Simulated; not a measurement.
Crystal: CuO.

```
Cu O
1.0
     2.55255    0.00000    0.00000
     0.00000    2.55255    0.00000
     0.00000    0.00000    2.55255
Cu O
1 1
Direct
  0.00000 0.00000 0.00000
  0.50000 0.50000 0.50000
```

Measurements of this composition are mostly on another form, of space group No. 15.

| Item | Value |
| --- | --- |
| Program | unnamed code |
| Task | relaxation of cell and atoms |
| Functional | PBE |
| Potentials or basis | built-in PAW |
| Cutoff | 420 eV (not typed: the program's choice for these potentials) |
| k mesh | 10 × 10 × 10 |
| Occupations | fermi-dirac, width 0.05 eV |
| Spin | no spin polarisation |
| Hubbard terms | Cu d U = 1 eV |

At the start: volume 8.32 Å³/atom.

Question: How do energy, volume and symmetry change on relaxing?

Answer: It ends after 8 steps and the volume is 9.18 Å³/atom (+10.5 %); space group Pm-3m (No. 221, to 0.05 Å).

The path:
| step | energy change (eV) | largest force (eV/Å) | volume (Å³) |
| --- | --- | --- | --- |
| 1 | 0.0000 | 0.0000 | 16.63 |
| 2 | -0.0692 | 0.0000 | 17.38 |
| 3 | -0.0928 | 0.0000 | 18.15 |
| 4 | -0.0927 | 0.0000 | 18.28 |
| 5 | -0.1049 | 0.0000 | 18.28 |
| 6 | -0.1048 | 0.0000 | 18.36 |
| 7 | -0.1047 | 0.0000 | 18.37 |
| 8 | -0.1051 | 0.0000 | 18.37 |

Final structure:
```
Cu O
1.0
     2.63856    0.00000    0.00000
     0.00000    2.63856    0.00000
     0.00000    0.00000    2.63856
Cu O
1 1
Direct
  0.00000 0.00000 0.00000
  0.50000 0.50000 0.50000
```

Caveat: the plane-wave basis is chosen anew once the cell has moved, so the energies of steps on either side of that aren't comparable; the pressure holds a Pulay correction of +0.7 GPa for the finite cutoff; an odd number of electrons without spin polarisation forces a metal; a magnetic or distorted state may lie lower; the run has no spin polarisation; U without spin polarisation on a metal has little footing.

The PBE+U cell relaxation behind this (2 atoms in its input) took 7.4 s of wall time on 2 threads of Arm Neoverse V2, with a peak memory of 0.28 GiB. Launch command: `dft run input.yaml --threads 2 --pin off --max-ram 5632MiB --backend cpu --events-out ev --progress --plain --runs-dir out`. The host was shared with other jobs. The program was a development build.
